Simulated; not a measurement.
**ZrTiO₄ in 3 trial structures**

ZrTiO₄ was placed in 3 structures, borrowed from other compounds or built from prototypes, and relaxed with PBEsol and then r2SCAN+rVV10, symmetry kept. Energies are static, from a final single point; gaps are the least over its mesh and special points. Computed values alone, no measurements; non-magnetic cells, some hypothetical.

```json
{"start": "BPS4 type (No. 23)", "ends in": "I-42m", "volume (Å³/atom)": "12.15", "energy, r2SCAN+rVV10 (meV/atom)": "233", "gap, r2SCAN+rVV10 (eV)": "2.26", "shaken (PBEsol)": "falls 352 meV"}
{"start": "NdInCu4 type (No. 216)", "ends in": "F-43m", "volume (Å³/atom)": "9.84", "energy, r2SCAN+rVV10 (meV/atom)": "3324", "gap, r2SCAN+rVV10 (eV)": "metal", "shaken (PBEsol)": "falls 3176 meV"}
{"start": "NaHoF4 type (No. 123)", "ends in": "P4/mmm", "volume (Å³/atom)": "10.05", "energy, r2SCAN+rVV10 (meV/atom)": "0", "gap, r2SCAN+rVV10 (eV)": "1.72", "shaken (PBEsol)": "falls 90 meV"}
```
Energies count from the lowest cell; the last column tells what a randomly displaced small cell does when relaxed without symmetry, which tests only the distortions that fit it.

Of the symmetric cells the lowest is the one started from NaHoF4 type (No. 123), which ends in P4/mmm (No. 123), 233 meV an atom below the next (BPS4 type (No. 23)). With PBEsol alone and the shaken cells counted, the lowest of the cells computed is the shaken one from BPS4 type (No. 23) (C2), about 140 meV an atom below the lowest symmetric cell, that from NaHoF4 type (No. 123). Other structures, not tried here, could lie lower.

The cells shaken are PBEsol's, whose volumes can differ from those tabled by ten per cent. The falls are PBEsol's, in meV an atom on the shaken cell's own mesh; a cell that falls isn't a minimum, and its place in the table may change once it distorts.

The cells in order of energy (the first three):
- NaHoF4 type (No. 123): P4/mmm, 10.05 Å³ an atom. Zr is surrounded by 8 O at 2.17 Å; Ti is surrounded by 8 O at 2.11 Å; O is surrounded by 2 Ti at 2.11 Å and 2 Zr at 2.17 Å.
- BPS4 type (No. 23): I-42m, 12.15 Å³ an atom. Zr is surrounded by 8 O at 2.08–2.56 Å; Ti is surrounded by 4 O at 1.82 Å; O is surrounded by 1 Ti at 1.82 Å and 2 Zr at 2.08–2.56 Å.
- NdInCu4 type (No. 216): F-43m, 9.84 Å³ an atom. Around Zr lie 12 O at 2.56 Å and 4 Ti at 2.68 Å; around Ti lie 12 O at 2.56 Å and 4 Zr at 2.68 Å; around O lie 6 O at 2.18–2.19 Å and 3 Ti at 2.56 Å and 3 Zr at 2.56 Å.

The lowest symmetric cell:
```yaml
crystal:
  lattice:
    - [3.49210, 0.00000, 0.00000]
    - [0.00000, 3.49210, 0.00000]
    - [0.00000, 0.00000, 4.94649]
  atoms:
    - { symbol: Zr, position: [0.00000, 0.00000, 0.00000] }
    - { symbol: Ti, position: [0.50000, 0.50000, 0.50000] }
    - { symbol: O, position: [0.50000, 0.00000, 0.74020] }
    - { symbol: O, position: [0.00000, 0.50000, 0.25980] }
    - { symbol: O, position: [0.50000, 0.00000, 0.25980] }
    - { symbol: O, position: [0.00000, 0.50000, 0.74020] }
```

Wall time of the runs with 6 atoms in the input: r2SCAN+rVV10 single point (3 runs), 13 to 36 s each; r2SCAN+rVV10 relaxation (3 runs), 26 s to 1.9 min each; PBEsol relaxation (6 runs), 12 s to 8.7 min each. They ran on 2 threads of Arm Neoverse V1 or Arm Neoverse V2. Launch command: `dft run input.yaml --threads 2 --pin off --max-ram 2211MiB --backend cpu --events-out ev --progress --plain --runs-dir out`. Each time covers all that its run computed. The hosts were shared, and the program was a development build.
